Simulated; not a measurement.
Two free-standing sheets computed with an electronic-structure code: GaN (honeycomb monolayer, relaxed with r2SCAN, a = 3.181 Å); RuF₂ (1T monolayer, relaxed with r2SCAN, a = 3.227 Å). Levels count from the vacuum; they are Kohn-Sham or hybrid levels of free sheets, without interface dipoles, strain from stacking or quasiparticle shifts. The cells were built from prototypes, so some may not be known phases; no magnetic order is allowed.

```json
{"level": "PBE", "GaN valence top (eV)": "-5.28", "GaN conduction bottom (eV)": "-2.96", "RuF2 valence top (eV)": "-5.02", "RuF2 conduction bottom (eV)": "-4.15"}
{"level": "r2SCAN", "GaN valence top (eV)": "-5.52", "GaN conduction bottom (eV)": "-2.77", "RuF2 valence top (eV)": "-5.41", "RuF2 conduction bottom (eV)": "-3.89"}
{"level": "HSE06", "GaN valence top (eV)": "-5.99", "GaN conduction bottom (eV)": "-2.43", "RuF2 valence top (eV)": "-6.44", "RuF2 conduction bottom (eV)": "-3.12"}
{"level": "HSE06+SOC", "GaN valence top (eV)": "-5.99", "GaN conduction bottom (eV)": "-2.43", "RuF2 valence top (eV)": "-6.42", "RuF2 conduction bottom (eV)": "-3.09"}
{"level": "PBE0", "GaN valence top (eV)": "-6.38", "GaN conduction bottom (eV)": "-2.09", "RuF2 valence top (eV)": "-6.86", "RuF2 conduction bottom (eV)": "-2.73"}
```

**Work out the band offsets of the pair with HSE06+SOC.** Valence offset: -5.99 − (-6.42) = 0.43 eV, with GaN on top. Conduction offset: |-2.43 − (-3.09)| = 0.66 eV, with RuF₂ lower.

**Which type of alignment is that, and where do carriers collect?** Type II: holes collect in GaN and electrons in RuF₂, across an interlayer gap of -3.09 − (-5.99) = 2.90 eV. The levels disagree: PBE type I, r2SCAN type I, HSE06 type II, HSE06+SOC type II, PBE0 type II.

**What is the lattice mismatch?** (3.227 − 3.181)/3.181 = +1.4 %, small enough for a commensurate stack with little strain.

**Do the edges of RuF₂ straddle the water redox levels at pH 0, −4.44 and −5.67 eV?** The conduction bottom, -3.09 eV, lies 1.35 eV above H⁺/H₂, and the valence top, -6.42 eV, 0.75 eV below O₂/H₂O: yes, before overpotentials and solvation.

Only the levels marked +SOC include spin-orbit coupling.

Where an edge lies off the special points, it is a point of the mesh or the k point where a search put PBE's edge or least direct gap, reused for the other functionals, whose own edges may lie a little apart; PBE's own value is read along its path and can be a few hundredths of an eV high.

The meshes of the hybrids are coarse, so their gaps aren't converged to the digits shown.

For some runs the program warns that the potential is rough where the density is thin, which bears on empty states near the vacuum.

Cost: 14 timed runs behind this (inputs of 2 to 3 atoms) took 3.2 to 58 s of wall time each (median 11 s), on 2 threads of AMD EPYC 7R13 (Zen 3), plus one NVIDIA H100 GPU for 10 of the runs. Of these: PBE band structure (2 runs), 3.2 to 4.2 s each on 2 threads; r2SCAN single point (2 runs), 6.6 to 6.8 s each on 2 threads; r2SCAN relaxation (2 runs), 4.9 to 23 s each on one NVIDIA H100 GPU, with 2 threads; HSE06 single point (2 runs), 12 to 36 s each on one NVIDIA H100 GPU, with 2 threads; PBE0 single point (2 runs), 11 to 45 s each on one NVIDIA H100 GPU, with 2 threads; PBE relaxation (2 runs), 6.6 to 58 s each on one NVIDIA H100 GPU, with 2 threads. The times give a sense of scale, and aren't a controlled comparison. The hosts were shared with other jobs. The program was a development build.
